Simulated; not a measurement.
Space group Pm-3m (No. 221). a = 2.444 Å, b = 2.444 Å, c = 2.444 Å, α = 90.00°, β = 90.00°, γ = 90.00°
```csv
atom,site,symmetry,x,y,z
P,1a,m-3m,0.0000,0.0000,0.0000
```

Equation of state of this P structure (not necessarily the ground state), with shape and atoms relaxed at each volume where symmetry leaves them free. It has no gap at any of these volumes. All numbers below come from an electronic-structure code, DFT PBE, scalar-relativistic, plane waves, PAW.

Settings: cutoff 420 eV, Γ-centred mesh 22×22×22 on the computed 1-atom cell, Gaussian smearing of 0.10 eV; no spin polarisation.

```
V (Å³/atom)  E − E(largest V) (meV/atom)  P (GPa)
     12.851                        55.57    19.76
     13.289                        10.44    13.48
     13.727                       -19.16     8.35
     14.165                       -35.90     3.92
     14.603                       -41.15     0.03
     15.041                       -36.60    -3.06
     15.480                       -24.90    -5.42
     16.064                         0.00    -8.17
```

Question: Fit a third-order Birch–Murnaghan equation, E = E0 + (9V0B0/16)·[(x − 1)³B0' + (x − 1)²(6 − 4x)] with x = (V0/V)^(2/3), to E(V).

Answer: V0 = 14.62 Å³/atom, B0 = 111 GPa, B0' = 5.1.

The cell was found from a structure generator's guess, not taken from experiment.

Run time: one of the runs behind this, the PBE cell relaxation, took 6.6 s of wall time on one thread of Arm Neoverse V2, with a peak memory of 0.32 GiB. Launch command: `dft run input.yaml --threads 1 --pin off --max-ram 2560MiB --backend cpu --events-out ev --progress --plain --runs-dir out`. The host was shared with other jobs. The program was a development build.
